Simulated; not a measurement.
**The black phosphorene bilayer (AB) under a gate**

Wanted: Fermi level and gate voltage of the black phosphorene bilayer (AB) as it is charged.

Method: plane-wave DFT, PBE-D3(BJ), built-in PAW.

## Step 1: Set-up

The cell holds 8 atoms: 8 P. Cell: a = 4.620 Å, b = 3.300 Å, c = 46.380 Å, α = 90.0°, β = 90.0°, γ = 90.0°. Regions: layer 1: black phosphorene, 4 atoms (4 P); layer 2: black phosphorene, 4 atoms (4 P). Vacuum lies along c.

## Step 2: Relaxation

The starting cell is a guess, so the in-plane lattice and the atoms are relaxed first, with the slab cut off from its images along the normal.

The input, input.yaml:

```yaml
crystal:
  lattice:
    - [4.62, 0.0, 0.0]
    - [0.0, 3.3, 0.0]
    - [0.0, 0.0, 46.380000001]
  atoms:
    - { symbol: P, position: [0.09, 0.0, 0.4172056921] }
    - { symbol: P, position: [0.41, 0.5, 0.4193617939] }
    - { symbol: P, position: [0.91, 0.0, 0.4655023717] }
    - { symbol: P, position: [0.59, 0.5, 0.46334627] }
    - { symbol: P, position: [0.09, 0.5, 0.5344976283] }
    - { symbol: P, position: [0.41, 0.0, 0.53665373] }
    - { symbol: P, position: [0.91, 0.5, 0.5827943079] }
    - { symbol: P, position: [0.59, 0.0, 0.5806382061] }
  periodic: [true, true, false]
kpoints:
  mp_grid: { grid: [8, 10, 1] }
hamiltonian:
  xc: pbe
  dispersion: d3bj
scf:
  occupations: { method: fermi_dirac, width: 0.05 }
  convergence: { dr2_threshold: 1.0e-09 }
relax:
  f_tol: 0.004
  max_steps: 90
  cell: {}
output:
  write_potential: true
  write_density: true
  volumetric_format: npy
```

The run is started by

```bash
dft run input.yaml --threads 8 --pin off --max-ram 12288MiB --backend cpu --events-out ev --progress --plain --runs-dir out
```

Numbers of over 12 decimals in the logs are rounded to 6 here.

Output:

```text
Warning: relax.cell: scf.convergence.dr2_threshold = 1e-9 eV is looser than the 2.55932515685e-10 eV advised for a relaxation that steers and ends on the stress (1e-10 eV for each atom of the cell: 8, times the square of relax.cell.stress_2d_tol = 0.05 N/m over 17.7 Å (the atoms' height at the walk's start and 5 Å past either face), 2.828e-2 GPa, over a crystal's default 0.05). What an SCF threshold leaves in a stress goes as its square root, and in the free energy as the threshold itself, and one threshold admits the most on a small cell: [figures from the program's tests cut] Set scf.convergence.dr2_threshold to 2.55932515685e-10 eV or tighter. [rest of the remark cut]
Engine: dft, aarch64-unknown-linux-gnu
Pseudopotentials: kind: paw
Pseudopotential: P, paw, valence charge 5, recommended cutoff 420 eV (normal), P.paw
Functional definition: PBE
  parameter kappa = 0.804
  parameter beta = 0.066725
  exchange = pbe_x(kappa = kappa, mu = beta*pi^2/3)
  correlation = pbe_c(beta = beta)
Crystal: 8 atoms, lattice volume = 707.109 Å³
Basis set: ecut = 420 eV, 13979 PW (Γ), exchange–correlation on 64×48×640 points (8 copies of the dense FFT grid, shifted against one another)
Bands: 28, of which v1, the nominal top of the filled ones, is band 20 counted from 1 (19 counted from 0)
Symmetry: 4 space group operations
Space group: P21/m (ITA 11), of the structure as read, at distance tolerance 8.9e-5 Å
k-points: 30 of 80
Non-local potential: P, projectors of the file, l = 0: 2, l = 1: 2, l = 2: 2
PAW form: soft (Blöchl's): semilocal exchange-correlation on the pseudo side does not see the compensation charge
PAW one-centre angular grid: P, 110 points (default); XC on 64 Gauss nodes
Initial density: superposition of atomic densities (neutral atoms: chi_scale 0, normalization atom), corrected by the library's trained network
Initial wavefunctions: pseudopotential atomic-orbital guess
Functional: x = pbe(κ = 0.804, μ = 0.219515), c = pbe(β = 0.066725)
SCF iter   1: F=—  HF=-6047.422332 eV  |F-HF|=—  |Δ(HF+E_count)|=         —  Δρ=1.37e-3  dr2=1.18e-1  ethr=1.77e-3  ⟨swp⟩=13.3  Hψ=7123  notcnv=0
preconditioner: auto → Resta (q_TF=auto, 1.690 Å⁻¹)  ε∞=2.0  [insulator: Δε(μ)=0.340 eV  Ē_g=8.734 eV  σ=0.050 eV  W_gap=0.94  n_scr=54 (ndim 8)  ℏωp=8.8 eV  f_vac=0.741  D(μ)=0.05/eV (n_scr^D=0)  ε∞_Penn≈2.0  vacuum switching on, ρ_ref=5.5e-3 e/Å³]
SCF iter   2: F=—  HF=-6047.428593 eV  |F-HF|=—  |Δ(HF+E_count)|=   6.26e-3  Δρ=1.65e-3  dr2=1.84e-1  ethr=2.96e-4  ⟨swp⟩=4.6  Hψ=2045  notcnv=0  defer=46
SCF iter   3: F=—  HF=-6047.407611 eV  |F-HF|=—  |Δ(HF+E_count)|=   2.10e-2  Δρ=5.95e-4  dr2=4.99e-3  ethr=2.96e-4  ⟨swp⟩=2.9  Hψ=1295  notcnv=0  defer=46
SCF iter   4: F=—  HF=-6047.407750 eV  |F-HF|=—  |Δ(HF+E_count)|=   1.39e-4  Δρ=1.62e-4  dr2=6.89e-4  ethr=1.25e-5  ⟨swp⟩=3.3  Hψ=1691  notcnv=0  defer=46
SCF iter   5: F=—  HF=-6047.407703 eV  |F-HF|=—  |Δ(HF+E_count)|=   4.63e-5  Δρ=6.76e-5  dr2=4.05e-5  ethr=1.72e-6  ⟨swp⟩=2.7  Hψ=1382  notcnv=0  defer=46
SCF iter   6: F=—  HF=-6047.407692 eV  |F-HF|=—  |Δ(HF+E_count)|=   1.14e-5  Δρ=2.09e-5  dr2=7.79e-6  ethr=1.01e-7  ⟨swp⟩=3.0  Hψ=1823  notcnv=0  defer=46
SCF iter   7: F=—  HF=-6047.407692 eV  |F-HF|=—  |Δ(HF+E_count)|=   2.71e-7  Δρ=5.20e-6  dr2=4.69e-7  ethr=1.95e-8  ⟨swp⟩=2.9  Hψ=1595  notcnv=0  defer=46
SCF iter   8: F=—  HF=-6047.407753 eV  |F-HF|=—  |Δ(HF+E_count)|=   6.03e-5  Δρ=1.54e-6  dr2=2.23e-8  ethr=1.17e-9  ⟨swp⟩=3.0  Hψ=1663  notcnv=0  defer=46
SCF iter   9: F=-6047.407753 eV  HF=-6047.407753 eV  |F-HF|=8.19e-10  |Δ(HF+E_count)|=   2.29e-8  Δρ=2.05e-7  dr2=2.60e-10  ethr=2.50e-12  ⟨swp⟩=10.1  Hψ=7783  notcnv=0
SCF 1 converged in 9 iterations: F = -6047.407753 eV  dr2 = 2.60e-10
  greatest PAW one-centre occupation: 0.815 electrons in one spin orbital (limit 2), on the P atom at site 4 (counted from 0), in its partial waves of l = 0
relax step   1: F+E_penalty+E_count = -6047.40775255 eV  Δ(F+E_penalty+E_count) = +0.000e0 eV  max|allowed force component| = 1.075e0 eV/Å  Δτ_max = 0.0000 Å  P = -2.374 N/m  Ω = 707.109 Å³  fix = [c, alpha, beta]  reactions: c +0.000 N/m; beta +0.000 N/m/rad  (9 SCF iters, accepted)
Crystal: 8 atoms, lattice volume = 688.422 Å³
Basis set: ecut = 420 eV, 13579 PW (Γ), exchange–correlation on 64×48×640 points (8 copies of the dense FFT grid, shifted against one another)
Initial density: handed on by an earlier stage of this run
Initial wavefunctions: those handed on with the density
iter 1 solved again at ethr=5.26e-4 eV; its pass at ethr=3.10e-3 eV (dr2=2.11e-1 eV) is discarded
SCF iter   1: F=—  HF=-6047.622487 eV  |F-HF|=—  |Δ(HF+E_count)|=         —  Δρ=5.97e-3  dr2=2.12e-1  ethr=5.26e-4  ⟨swp⟩=2.2  Hψ=8163  notcnv=0
preconditioner: auto → LDOS  [insulator: Δε(μ)=0.304 eV  Ē_g=8.843 eV  σ=0.050 eV  W_gap=0.91  n_scr=54 (ndim 8)  ℏωp=9.0 eV  f_vac=0.744  D(μ)=0.08/eV (n_scr^D=2)  ε∞_Penn≈2.0  β→1.0]
SCF iter   2: F=—  HF=-6047.619203 eV  |F-HF|=—  |Δ(HF+E_count)|=   3.28e-3  Δρ=2.87e-3  dr2=2.05e-1  ethr=5.26e-4  ⟨swp⟩=4.3  Hψ=2157  notcnv=0  defer=1
SCF iter   3: F=—  HF=-6047.585822 eV  |F-HF|=—  |Δ(HF+E_count)|=   3.34e-2  Δρ=1.32e-3  dr2=1.08e-1  ethr=5.13e-4  ⟨swp⟩=4.6  Hψ=2046  notcnv=0  defer=26
SCF iter   4: F=—  HF=-6047.573541 eV  |F-HF|=—  |Δ(HF+E_count)|=   1.23e-2  Δρ=4.52e-4  dr2=3.83e-3  ethr=2.69e-4  ⟨swp⟩=3.4  Hψ=1483  notcnv=0  defer=34
SCF iter   5: F=—  HF=-6047.572193 eV  |F-HF|=—  |Δ(HF+E_count)|=   1.35e-3  Δρ=1.25e-4  dr2=2.32e-4  ethr=9.56e-6  ⟨swp⟩=3.4  Hψ=1820  notcnv=0  defer=34
SCF iter   6: F=—  HF=-6047.572169 eV  |F-HF|=—  |Δ(HF+E_count)|=   2.43e-5  Δρ=3.71e-5  dr2=1.06e-5  ethr=5.79e-7  ⟨swp⟩=2.9  Hψ=1602  notcnv=0  defer=34
SCF iter   7: F=—  HF=-6047.572196 eV  |F-HF|=—  |Δ(HF+E_count)|=   2.65e-5  Δρ=7.35e-6  dr2=5.75e-7  ethr=2.65e-8  ⟨swp⟩=2.7  Hψ=1680  notcnv=0  defer=34
SCF iter   8: F=—  HF=-6047.572255 eV  |F-HF|=—  |Δ(HF+E_count)|=   5.98e-5  Δρ=1.99e-6  dr2=4.29e-8  ethr=1.44e-9  ⟨swp⟩=3.2  Hψ=1764  notcnv=0  defer=34
SCF iter   9: F=—  HF=-6047.572255 eV  |F-HF|=—  |Δ(HF+E_count)|=   2.69e-8  Δρ=6.97e-7  dr2=4.18e-9  ethr=1.07e-10  ⟨swp⟩=3.0  Hψ=1598  notcnv=0  defer=34
SCF iter  10: F=-6047.572255 eV  HF=-6047.572255 eV  |F-HF|=1.83e-9  |Δ(HF+E_count)|=   7.29e-9  Δρ=2.44e-7  dr2=4.38e-10  ethr=2.50e-12  ⟨swp⟩=12.0  Hψ=6978  notcnv=0
SCF 2 converged in 10 iterations: F = -6047.572255 eV  dr2 = 4.38e-10
  greatest PAW one-centre occupation: 0.813 electrons in one spin orbital (limit 2), on the P atom at site 7 (counted from 0), in its partial waves of l = 0
[...]
relax step   4: F+E_penalty+E_count = -6047.70646110 eV  Δ(F+E_penalty+E_count) = -2.236e-2 eV  max|allowed force component| = 2.989e-1 eV/Å  Δτ_max = 0.1950 Å  P = +0.410 N/m  Ω = 674.434 Å³  energy of the carried Pulay correction = +9.453e-4 eV  fix = [c, alpha, beta]  reactions: c +0.000 N/m; beta -0.000 N/m/rad  (10 SCF iters, accepted)
[...]
relax step   5: F+E_penalty+E_count = -6047.74107764 eV  Δ(F+E_penalty+E_count) = -3.462e-2 eV  max|allowed force component| = 8.389e-2 eV/Å  Δτ_max = 0.0868 Å  P = +0.464 N/m  Ω = 655.448 Å³  energy of the carried Pulay correction = +1.515e-3 eV  fix = [c, alpha, beta]  reactions: c +0.000 N/m; beta +0.000 N/m/rad  (9 SCF iters, accepted)
[...]
relax step   6: F+E_penalty+E_count = -6047.74747154 eV  Δ(F+E_penalty+E_count) = -6.394e-3 eV  max|allowed force component| = 4.983e-2 eV/Å  Δτ_max = 0.0398 Å  P = +0.115 N/m  Ω = 662.808 Å³  energy of the carried Pulay correction = +1.293e-3 eV  fix = [c, alpha, beta]  reactions: c +0.000 N/m; beta +0.000 N/m/rad  (10 SCF iters, accepted)
[...]
relax step   7: F+E_penalty+E_count = -6047.74792665 eV  Δ(F+E_penalty+E_count) = -4.551e-4 eV  max|allowed force component| = 1.398e-2 eV/Å  Δτ_max = 0.0074 Å  P = -0.035 N/m  Ω = 662.647 Å³  energy of the carried Pulay correction = +1.297e-3 eV  fix = [c, alpha, beta]  reactions: c -0.000 N/m; beta -0.000 N/m/rad  (8 SCF iters, accepted)
[...]
relax step   8: F+E_penalty+E_count = -6047.74797065 eV  Δ(F+E_penalty+E_count) = -4.400e-5 eV  max|allowed force component| = 1.477e-3 eV/Å  Δτ_max = 0.0022 Å  P = -0.000 N/m  Ω = 662.448 Å³  energy of the carried Pulay correction = +1.303e-3 eV  fix = [c, alpha, beta]  reactions: c +0.000 N/m; beta -0.000 N/m/rad  (7 SCF iters, accepted)
Basis set: ecut = 420 eV, 12963 PW (Γ), exchange–correlation on 60×48×640 points (8 copies of the dense FFT grid, shifted against one another)
Initial wavefunctions: pseudopotential atomic-orbital guess (no wavefunctions were taken with the density)
iter 1 solved again at ethr=4.41e-7 eV; its pass at ethr=3.10e-3 eV (dr2=1.77e-4 eV) is discarded
SCF iter   1: F=—  HF=-6047.747324 eV  |F-HF|=—  |Δ(HF+E_count)|=         —  Δρ=1.73e-5  dr2=1.81e-7  ethr=4.41e-7  ⟨swp⟩=5.4  Hψ=11037  notcnv=0
eigensolver tolerance schedule: the retry pair's looser diagonalisation over-reported the residual by 972.14 of it (diagonalisation noise at 0.16 of the residual, at the tolerance the schedule requests for it); recorded, not acted on — ethr = c·dr2/N_el stays at c = 1.0e-1
SCF iter   2: F=—  HF=-6047.747332 eV  |F-HF|=—  |Δ(HF+E_count)|=   8.02e-6  Δρ=1.66e-6  dr2=5.02e-8  ethr=4.54e-10  ⟨swp⟩=4.7  Hψ=2758  notcnv=0
SCF iter   3: F=—  HF=-6047.747332 eV  |F-HF|=—  |Δ(HF+E_count)|=   4.47e-9  Δρ=1.66e-6  dr2=7.03e-8  ethr=1.25e-10  ⟨swp⟩=3.4  Hψ=1942  notcnv=0
SCF iter   4: F=-6047.747332 eV  HF=-6047.747332 eV  |F-HF|=2.11e-10  |Δ(HF+E_count)|=   1.47e-8  Δρ=2.34e-7  dr2=7.83e-10  ethr=2.50e-12  ⟨swp⟩=16.0  Hψ=9205  notcnv=0
SCF 9 converged in 4 iterations: F = -6047.747332 eV  dr2 = 7.83e-10
relax step   9: F+E_penalty+E_count = -6047.74733229 eV  Δ(F+E_penalty+E_count) = +6.384e-4 eV  max|allowed force component| = 1.446e-3 eV/Å  Δτ_max = 0.0000 Å  P = -0.009 N/m  Ω = 662.448 Å³  fix = [c, alpha, beta]  reactions: c +0.000 N/m; beta -0.000 N/m/rad  stress off target by 1.72e-2 N/m on what of the cell is left free  SCF on the basis re-selected at this cell (its energy is not comparable with the rows above)  (4 SCF iters)
basis re-selected at this cell: Δ(F+E_penalty+E_count) = +6.384e-4 eV, ΔP = -0.009 N/m vs the last step (what re-selecting the basis moved, of the pressure what is left beyond the Pulay correction that the steps carried, after the strain that the cell walked since its last selection, with what the two solves' SCF thresholds leave and, on support functions, any second-order correction that the steps lacked; it is no measure of the basis error at this ecutwfc). The dense FFT grid was sized anew with the basis: this SCF ran on 30×24×320 points, the steps before it on 32×24×320, so part of this shift can come from that change (see relax.cell in the input reference). [rest of the remark cut]
WARN: The output density's exchange-correlation potential varies sharply where the density is thin. Do not read a vacuum level from v_tot or v_xc, or from such a field of the output density. On a cell that repeats whose density bears no net charge and no dipole along the vacuum's axis use v_es (v_loc + v_h of the components); under efield.dipole_correction with no amplitude use v_es + v_field, which holds any externa [...]
SCF converged after 4 iterations
Free energy (F): -6047.747332 eV
Harris-Foulkes:  -6047.747332 eV  (|F-HF|=2.11e-10)
Internal energy: -6047.744532 eV  (E = F + TS)
E sigma→0 (E₀):  -6047.745932 eV
Entropy (-TS):   -0.002800 eV (-0.350 meV/atom)
Fermi energy:    -4.367081 eV
--- Per-component energies (eV) ---
  E_band       = -447.093631
  E_kinetic    = 561.718701
  E_local      = -85106.554264  (includes V_loc(G=0)·N_el)
  E_nonlocal   = 271.505069
  E_hartree    = 42185.578946
  E_xc         = -490.821705
  E_vxc        = -484.656760  (∫ρ·V_xc dr)
  E_paw        = -4554.686006  (= ΣΔE_a)
  E_vpaw       = -60.266369  (= ΣTr[D̂ρ^β])
  E_aug_tail   = 0.000025  (compensation charges beyond the density's cutoff)
  E_ewald      = 41088.043196
  E_disp       = -2.528495  (pairwise vdW)
  E_smearing   = -0.002800  (= −TS)
  E_closure    = 0.000000  (closes the sum)
  Σ components = -6047.747332   (vs F -6047.747332, Δ=0.00e0)
--- Forces (eV/Å), atoms counted from 1 ---
  atom   1  P     -0.00144564    -0.00000000    -0.00042278
  atom   2  P      0.00127124     0.00000000    -0.00027420
  atom   3  P     -0.00140102     0.00000000     0.00090220
  atom   4  P      0.00104422    -0.00000000     0.00108508
  atom   5  P      0.00140102    -0.00000000    -0.00090220
  atom   6  P     -0.00104422     0.00000000    -0.00108508
  atom   7  P      0.00144564     0.00000000     0.00042278
  atom   8  P     -0.00127124    -0.00000000     0.00027420
  max |Σ_I F_I| component: 5.42e-20 eV/Å
--- 2D stress c σ (N/m, compression-positive) ---
       -0.017194      -0.000000       0.000000
       -0.000000      -0.001719       0.000000
        0.000000       0.000000      -0.000000
  P = ½ c Tr σ = -0.0095 N/m
--- Band table (eV; the first three rows and the last of 30) ---
  k-point 0: bands = [... 16 lower, -6.7034, -6.6601, -5.3952, -4.4049, -4.3129, -3.6325, -3.6202, -3.3201, ... 4 higher]
  k-point 1: bands = [... 16 lower, -7.1197, -6.6287, -5.3381, -4.5199, -4.2053, -3.5299, -2.6728, -2.4076, ... 4 higher]
  k-point 2: bands = [... 16 lower, -6.9684, -6.4584, -5.4240, -4.9982, -3.9102, -3.5620, -3.0021, -2.9641, ... 4 higher]
  k-point 29: bands = [... 16 lower, -6.4687, -6.4687, -6.4607, -6.4607, -2.4847, -2.4847, -2.4753, -2.4753, ... 4 higher]
  the weakly bound empty levels are not read free of the cell's end (no_gap_told)
--- Relaxed structure (8 steps of the walk, 8 accepted, 1 SCFs on fresh bases) ---
  F+E_penalty+E_count = -6047.74733229 eV   max|allowed force component| = 1.446e-3 eV/Å   (the final SCF, on the basis selected at the relaxed cell)
  cell:  # Å, volume = 662.4483 Å³
    - [4.320110, 0.0, 0]
    - [0.0, 3.306179, 0.0]
    - [0, 0.0, 46.380000001]
  atoms:
    - { symbol: P, position: [0.079416, 0.0, 0.421969] }
    - { symbol: P, position: [0.422689, 0.500000, 0.421981] }
    - { symbol: P, position: [0.923399, 0.0, 0.468208] }
    - { symbol: P, position: [0.578653, 0.500000, 0.468222] }
    - { symbol: P, position: [0.076601, 0.500000, 0.531792] }
    - { symbol: P, position: [0.421347, 0.0, 0.531778] }
    - { symbol: P, position: [0.920584, 0.500000, 0.578031] }
    - { symbol: P, position: [0.577311, 0.0, 0.578019] }
```

It took 69 s on 8 threads of Arm Neoverse V1, shared host; peak memory 1.8 GiB; 8.9 min of CPU time.

The steps of the relaxation:

```
step  energy less that of the first step (eV)  largest force component (eV/Å)  volume (Å³)
   1                                   0.0000                          1.0746       707.11
   2                                  -0.1645                          0.4433       688.42
   3                                  -0.2764                          0.1755       680.87
   4                                  -0.2987                          0.2989       674.43
   5                                  -0.3333                          0.0839       655.45
   6                                  -0.3397                          0.0498       662.81
   7                                  -0.3402                          0.0140       662.65
   8                                  -0.3402                          0.0015       662.45
  9*                                  -0.3396                          0.0014       662.45
```

Relaxation steps marked * repeat the geometry before them on a plane-wave basis chosen anew for their cell, so energy and pressure can jump there.

Forces are held to the 4 operations that the run works with; a distortion that breaks them can't arise in this run.

```
cell as run  before  after  change
      a (Å)   4.620  4.320  -6.5 %
      b (Å)   3.300  3.306  +0.2 %
```

The atoms that moved most (Å, along periodic axes as changes of fractional coordinates times the final cell, across vacuum about the mean position):

```
atom      dx     dy      dz  length
  P4  -0.049  0.000   0.226   0.231
  P6   0.049  0.000  -0.226   0.231
  P7   0.046  0.000  -0.221   0.226
  P1  -0.046  0.000   0.221   0.226
  P5  -0.058  0.000  -0.125   0.138
  P3   0.058  0.000   0.125   0.138
  P2   0.055  0.000   0.121   0.133
  P8  -0.055  0.000  -0.121   0.133
```

This step gave:

| Quantity | Value |
| --- | --- |
| energy at zero smearing | -6047.7459 eV |

The lattice constant a goes from 4.620 to 4.320 Å.

[end of part 1 of 4]

[Logs are printed without paths, hosts, clocks, repeated set-up lines and the standing remarks that a program may print on its own settings, such as how far it seeks lower states.]

[Hosts, paths, dates, database ids (printed as entryN), source tags and the programs' standing remarks are cut or masked in the printed files.]

[Maps of the electrostatic potential energy from the program leave out the sawtooth potential of an applied field or a dipole correction, so their vacuum need not be flat; planar profiles and work functions include it.]
